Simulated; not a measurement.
The calculation used an electronic-structure code, DFT PBE, scalar-relativistic, plane waves, PAW. Settings: cutoff 420 eV, Γ-centred meshes spaced at most about 0.3 Å⁻¹, and about 0.25 Å⁻¹ or finer for metals (2π included), Gaussian smearing. No spin polarisation.

Temperature and zero-point effects are left out.

Two forms of TaW₄ were relaxed alike.

A.

```
CELL_PARAMETERS angstrom
1.51241 0.87319 10.71067
-1.51241 0.87319 10.71067
0.00000 -1.74638 10.71067
ATOMIC_POSITIONS crystal
Ta 0.00000 0.00000 0.00000
W 0.59788 0.59788 0.59788
W 0.19974 0.19974 0.19974
W 0.80026 0.80026 0.80026
W 0.40212 0.40212 0.40212
```

B.

```
CELL_PARAMETERS angstrom
-3.01911 3.01911 2.31683
3.01911 -3.01911 2.31683
3.01911 3.01911 -2.31683
ATOMIC_POSITIONS crystal
Ta 0.00000 0.00000 0.00000
W 0.58844 0.79831 0.38675
W 0.41156 0.20169 0.61325
W 0.79831 0.41156 0.20986
W 0.20169 0.58844 0.79014
```

Task: Which placement of the atoms is lower in energy, and by how much?

Result: B is lower, by 81 meV/atom. The two share one framework of sites and differ in which element sits where. A has Ta and W ordered on fcc sites, space group R-3m (No. 166), 17.0 Å³/atom and no gap on its mesh; B has space group I4/m (No. 87), 16.9 Å³/atom and no gap. Counting all near atoms (those within 1.25 times the shortest distance at each site), A and B both have Ta 12, W 12. Even the lower one lies +0.28 eV/atom against the reference forms of the elements (uncorrected), so neither is stable at this level. In A, around Ta lie 6 W at 2.82 Å and 6 Ta at 3.02 Å; around W on its first site lie 3 W at 2.72 Å, 3 Ta at 2.82 Å and 6 W at 3.02 Å; W on its second site has 6 W at 2.72–2.75 Å and 6 W at 3.02 Å. In B, around Ta lie 4 W at 2.77 Å and 8 W at 2.98 Å; around W lie 3 W at 2.66 Å, 1 Ta at 2.77 Å, 2 Ta at 2.98 Å and 6 W at 2.98–3.08 Å. Both come from invented guesses. The lowest form computed isn't among them: it has Ta and W ordered on bcc sites, space group R-3m (No. 166), 16.5 Å³/atom and lies 0.36 eV/atom below the best shown.

These runs have no spin–orbit coupling, which can matter for Ta and W. Cells relaxed within their symmetry can be saddle points.
